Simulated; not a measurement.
Theory: DFT PBE, scalar-relativistic, plane waves, PAW. All cells share a 420 eV cutoff and Γ-centred k meshes spaced at most about 0.3 Å⁻¹ (about 0.25 or finer for metals, 2π included). No spin polarisation.

Temperature and zero-point effects are left out.

Two relaxed structures of ScAl3:

A.

```
CELL_PARAMETERS angstrom
5.86782 0.00000 0.00000
-2.93391 5.08168 0.00000
0.00000 0.00000 4.68615
ATOMIC_POSITIONS crystal
Sc 0.66667 0.33333 0.25000
Sc 0.33333 0.66667 0.75000
Al 0.84159 0.15841 0.75000
Al 0.31682 0.15841 0.75000
Al 0.84159 0.68318 0.75000
Al 0.15841 0.84159 0.25000
Al 0.68318 0.84159 0.25000
Al 0.15841 0.31682 0.25000
```

B.

```
CELL_PARAMETERS angstrom
2.86671 -4.14229 0.00000
2.86671 4.14229 0.00000
0.00000 0.00000 3.04919
ATOMIC_POSITIONS crystal
Sc 0.50000 0.50000 0.00000
Al 0.00000 0.00000 0.00000
Al 0.50000 0.00000 0.50000
Al 0.00000 0.50000 0.50000
```

Question: Which would you expect to be lower, and how large is the difference?

Answer: A is lower, by 126 meV/atom. A has the Ni3Sn (D0_19) type, space group P6_3/mmc (No. 194), 17.5 Å³/atom and no gap on its mesh; B has Sc and Al ordered on fcc sites, space group Cmmm (No. 65), 18.1 Å³/atom and no gap. The denser one is the lower, and pressure would at first widen the difference. In A, around Sc lie 12 Al at 2.94 Å; around Al lie 6 Al at 2.79–2.84 Å, 4 Sc at 2.94 Å and 2 Al at 3.08 Å. In B, Sc has 10 Al at 2.87–2.94 Å and 2 Sc at 3.05 Å; around Al on a site of symmetry mmm lie 2 Sc at 2.87 Å and 10 Al at 2.94–3.05 Å; Al on a site of symmetry 2/m is surrounded by 8 Al at 2.87–3.05 Å and 4 Sc at 2.94 Å. Both come from invented guesses. The lowest form computed isn't among them: it has the Cu3Au (L1_2) type, space group Pm-3m (No. 221), 17.3 Å³/atom, is reached from a Materials Project cell and lies 50 meV/atom below the best shown. Checks on A: no imaginary mode on a 1×1×2 q mesh.

Cells relaxed within their symmetry can be saddle points. Some structure types and database cells were kept out of the candidates from the start, so a known form may be missing.

The chemical order matters more here than the stacking: B and the L1_2 form are both decorations of an fcc lattice, yet they lie on opposite sides of the hexagonal A. In L1_2 and D0_19 the close-packed layers are ordered so that Sc has only Al as nearest neighbours, whereas B contains chains of Sc atoms 3.05 Å apart. Those chains replace Sc–Al contacts, which are favoured by hybridisation between Sc 3d and Al 3p states and by some charge transfer towards Al. The lost contacts, together with the squeezing of the large Sc atoms against each other, probably account for most of the 126 meV/atom. The smaller step of 50 meV/atom from A to L1_2 mainly reflects stacking, which in trialuminides depends on band filling and atomic size. The preference for L1_2 agrees with the known structure of ScAl3. The phonon check on A samples too few wave vectors to establish that it is a metastable phase.
